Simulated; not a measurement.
# LiYTl$_{2}$Cl$_{6}$: settings compared

The input file (plane waves):

```yaml
crystal:
  lattice:
    - [0.0, 4.955769, 4.955769]
    - [4.955769, 0.0, 4.955769]
    - [4.955769, 4.955769, 0.0]
  atoms:
    - { symbol: "Y", position: [0.0, 0.0, 0.0] }
    - { symbol: Cl, position: [0.74954, 0.25046, 0.25046] }
    - { symbol: Cl, position: [0.25046, 0.74954, 0.25046] }
    - { symbol: Cl, position: [0.25046, 0.74954, 0.74954] }
    - { symbol: Cl, position: [0.74954, 0.25046, 0.74954] }
    - { symbol: Cl, position: [0.25046, 0.25046, 0.74954] }
    - { symbol: Cl, position: [0.74954, 0.74954, 0.25046] }
    - { symbol: Li, position: [0.5, 0.5, 0.5] }
    - { symbol: Tl, position: [0.25, 0.25, 0.25] }
    - { symbol: Tl, position: [0.75, 0.75, 0.75] }
  symmetry: { tolerance: 0.0003 }
kpoints:
  mp_grid: { grid: [3, 3, 3], shift: [0, 0, 0] }
magnetization:
  spin_polarized: false
scf:
  occupations: { method: fermi_dirac, width: 0.0394 }
hamiltonian:
  pseudopotentials: { kind: paw }
  xc: pbe
basis:
  ecutwfc: 420
output:
  forces: true
  stress: true
  eigenvalues: true
  write_density: true
  write_potential: true
  elf: true
  volumetric_format: npy
```

Run with:

```bash
dft run input.yaml --threads 1 --pin off --max-ram 2560MiB --backend cpu --events-out ev --progress --plain --runs-dir out
```

Origin of the cell: a known structure type with other elements, at an estimated volume, so it need not be a known compound.

Output of this run (shortened):

```
SCF iter   1: F=—  HF=-33434.966995 eV  Δρ=8.46e-4  dr2=7.10e-3
SCF iter   2: F=—  HF=-33434.964466 eV  Δρ=3.48e-4  dr2=7.61e-4  defer=3
SCF iter   3: F=—  HF=-33434.964393 eV  Δρ=1.39e-4  dr2=4.31e-5  defer=3
SCF iter   4: F=—  HF=-33434.964264 eV  Δρ=3.21e-5  dr2=3.78e-6  defer=3
SCF iter   5: F=—  HF=-33434.964267 eV  Δρ=9.23e-6  dr2=2.66e-7  defer=3
SCF iter   6: F=-33434.964268 eV  HF=-33434.964268 eV  Δρ=1.78e-6  dr2=6.98e-9
SCF 1 converged in 6 iterations: F = -33434.964268 eV  dr2 = 6.98e-9
SCF converged after 6 iterations
Free energy (F): -33434.964268 eV
Harris-Foulkes:  -33434.964268 eV  (|F-HF|=4.72e-9)
Internal energy: -33434.964268 eV  (E = F + TS)
E sigma→0 (E₀):  -33434.964268 eV
Fermi energy:    6.159392 eV
--- Per-component energies (eV) ---
  E_band       = -370.211439
  E_kinetic    = 1970.246927
  E_local      = -4231.914348  (includes V_loc(G=0)·N_el)
  E_nonlocal   = 824.317278
  E_hartree    = 1445.316136
  E_xc         = -1296.023080
  E_vxc        = -1238.473614  (∫ρ·V_xc dr)
  E_paw        = -27125.980474  (= ΣΔE_a)
  E_vpaw       = -585.020926  (= ΣTr[D̂ρ^β])
  E_aug_tail   = 0.000633  (compensation charges beyond the density's cutoff)
  E_ewald      = -5020.927339
  E_smearing   = -0.000000  (= −TS)
  Σ components = -33434.964268   (vs F -33434.964268, Δ=0.00e0)
--- Forces (eV/Å), atoms counted from 1 ---
  atom   1  Y     -0.000000    -0.000000     0.000000
  atom   2  Cl     1.254796    -0.000000     0.000000
  atom   3  Cl    -0.000000     1.254796     0.000000
  atom   4  Cl    -1.254796    -0.000000    -0.000000
  atom   5  Cl    -0.000000    -1.254796     0.000000
  atom   6  Cl     0.000000    -0.000000     1.254796
  atom   7  Cl     0.000000    -0.000000    -1.254796
  atom   8  Li     0.000000    -0.000000    -0.000000
  atom   9  Tl     0.000000     0.000000     0.000000
  atom  10  Tl     0.000000    -0.000000     0.000000
  max |Σ_I F_I| component: 8.88e-16 eV/Å
--- Stress (GPa, compression-positive) ---
        6.602205      -0.000000       0.000000
       -0.000000       6.602205       0.000000
        0.000000       0.000000       6.602205
  P = ⅓ Tr σ = 6.6022 GPa (66.022 kbar)
```

The same input was run again with these changes:

1. `scf.mixing.algorithm` default → broyden; `scf.mixing.beta` default → 0.5; `scf.eigensolver.kind` default → davidson; `basis.precision` default → f64; `kpoints.mp_grid.grid` [3, 3, 3] → [1, 1, 1]
2. `scf.occupations.method` fermi_dirac → gaussian; `scf.occupations.width` 0.0394 → 0.001
3. `basis.xc_grid` default → 2
4. `kpoints.mp_grid.shift` [0, 0, 0] → [0.5, 0.5, 0.5]

| run | end | SCF iterations | P (GPa) | max force component (eV/Å) | gap on mesh (eV) | moment (μB) | ΔE(σ→0) (meV/atom) |
| --- | --- | --- | --- | --- | --- | --- | --- |
| base | converged | 6 | 6.60 | 1.255 | 4.71 | – | 0 |
| 1 | converged | 8 | 5.15 | 1.162 | 5.06 | – | -78.70 |
| 2 | converged | 6 | 6.60 | 1.255 | 4.71 | – | 0.00 |
| 3 | converged | 6 | 6.60 | 1.255 | 4.71 | – | 0.00 |
| 4 | converged | 6 | 6.61 | 1.255 | 4.45 | – | 0.13 |

Energies are compared only where functional, datasets, charge and starting cell are the same.

Not properties of the system: run 1 (too coarse or loose: `kpoints.mp_grid.grid` = [1, 1, 1]).

Caveats of the base run: no spin-orbit coupling, though heavy elements are present.

Run 4: the k mesh keeps only part of the crystal's symmetry.

The base run took 3.2 s on 1 thread of Intel(R) Xeon(R) Platinum 8375C CPU @ 2.90GHz (Ice Lake), with other jobs on the host, peak memory 0.53 GiB, from the program's own first density.
